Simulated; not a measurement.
The elements of this relaxed trial crystal are hidden behind letters.

```
lattice vectors (Å)
   6.1453   -3.6648    0.0000
   6.1453    3.6648    0.0000
   0.0000    0.0000    7.0044
fractional positions
X 0.6832 0.9758 0.7087
X 0.0242 0.3168 0.7087
X 0.9758 0.6832 0.2087
X 0.3168 0.0242 0.2087
Z 0.3387 0.9364 0.8274
Z 0.0636 0.6613 0.8274
Z 0.9364 0.3387 0.3274
Z 0.6613 0.0636 0.3274
Q 0.6803 0.3197 0.8616
Q 0.3197 0.6803 0.3616
```

Level of theory: DFT PBE, scalar-relativistic, plane waves, PAW. Plane waves to 420 eV, a 6×6×6 mesh through Γ for the 10-atom cell and 0.10 eV Gaussian smearing; no spin polarisation.

```
Space group                               : Cmc2_1 (No. 36)
Conventional cell                         : a = 12.291 Å, b = 7.330 Å, c = 7.004 Å
Volume per atom                           : 31.55 Å³
Density                                   : 5.44 g/cm³
Formation energy                          : +0.07 eV/atom
Gap on the 6×6×6 mesh of the 10-atom cell : 0 eV (a metal)
```

Energies are uncorrected and count from the elements' standard states at the same level.

**Question.** X is a p-block element of period 4, Z is a p-block element of period 5 and Q is a p-block element of period 5. Which elements are they?

**Answer.** X = Ge, Z = Sb, Q = Te, so the formula is Ge2Sb2Te. Density times volume gives a mean mass of 5.44 × 31.55/1.6605 = 103.4 u per atom, and this set has 103.3 u. Ge is surrounded by 1 Te at 2.67 Å and 3 Sb at 2.71–2.74 Å; Sb has 3 Ge at 2.71–2.74 Å; Te has 2 Ge at 2.67 Å. Other sets within the hints have nearly the same mass, so mass alone doesn't settle it; this one was computed.

These runs have no spin–orbit coupling, which can matter for Sb and Te. Symmetry constrained the relaxation, so the result can be a saddle point.

Timing: of two of the runs behind this (PBE cell relaxation; inputs of 10 atoms), the shorter needed 4.1 min of wall time and the longer 9 min, on one thread of Intel Xeon Platinum 8488C (Sapphire Rapids). Launch command: `dft run input.yaml --threads 1 --pin off --max-ram 2560MiB --backend cpu --events-out ev --progress --plain --runs-dir out`. The hosts were shared, so the times are rough. The program was a development build.
